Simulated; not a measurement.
# ZrS2: the cost of one run

Program: an electronic-structure code. PAW datasets, plane waves. The calculation is spin-unpolarised, and the structure need not be a phase that has been made.

## (1) The cell

The unstrained cell was relaxed with r2SCAN; in each strained cell the atoms were relaxed again with r2SCAN. Names of k-points are those of the unstrained zone, where strain can split equivalent points. First state: no strain.

It is cubic, Fm-3m (No. 225); a = 6.257 Å in the conventional setting, 20.41 Å³ an atom. Around Zr lie 8 S at 2.71 Å; around S lie 4 Zr at 2.71 Å.

Structure file:

```
CELL_PARAMETERS angstrom
0.00000 3.12836 3.12836
3.12836 0.00000 3.12836
3.12836 3.12836 0.00000
ATOMIC_POSITIONS crystal
Zr 0.00000 0.00000 0.00000
S 0.25000 0.25000 0.25000
S 0.75000 0.75000 0.75000
```

## (2) No strain: PBE

Contents of input.yaml:

```yaml
crystal:
  lattice:
    - [0.0, 3.1283643855, 3.1283643855]
    - [3.1283643855, 0.0, 3.1283643855]
    - [3.1283643855, 3.1283643855, 0.0]
  atoms:
    - { symbol: Zr, position: [0.0, 0.0, 0.0] }
    - { symbol: S, position: [0.25, 0.25, 0.25] }
    - { symbol: S, position: [0.75, 0.75, 0.75] }
kpoints:
  mp_grid: { grid: [8, 8, 8] }
  band_path:
    path:
      - [0.0, 0.0, 0.0]
      - [0.5, 0.0, 0.5]
      - [0.625, 0.25, 0.625]
      - [0.375, 0.375, 0.75]
      - [0.5, 0.5, 0.5]
      - [0.5, 0.25, 0.75]
      - [0.525, 0.05, 0.525]
      - [-0.045573, 0.459635, 0.494792]
    npoints: 1
hamiltonian:
  xc: pbe
scf:
  occupations: { method: fermi_dirac, width: 0.02 }
  n_extra_bands: 4
output:
  forces: true
  stress: true
  eigenvalues: true
  write_density: true
  write_potential: true
  elf: true
  volumetric_format: npy
```

Run with:

```console
dft run input.yaml --threads 2 --pin off --max-ram 2211MiB --backend cpu --events-out ev --progress --plain --runs-dir out
```

Q: Estimate wall time and peak memory on 2 threads of Arm Neoverse N1, shared host.

About 2.9 s, with a peak of 0.33 GiB.
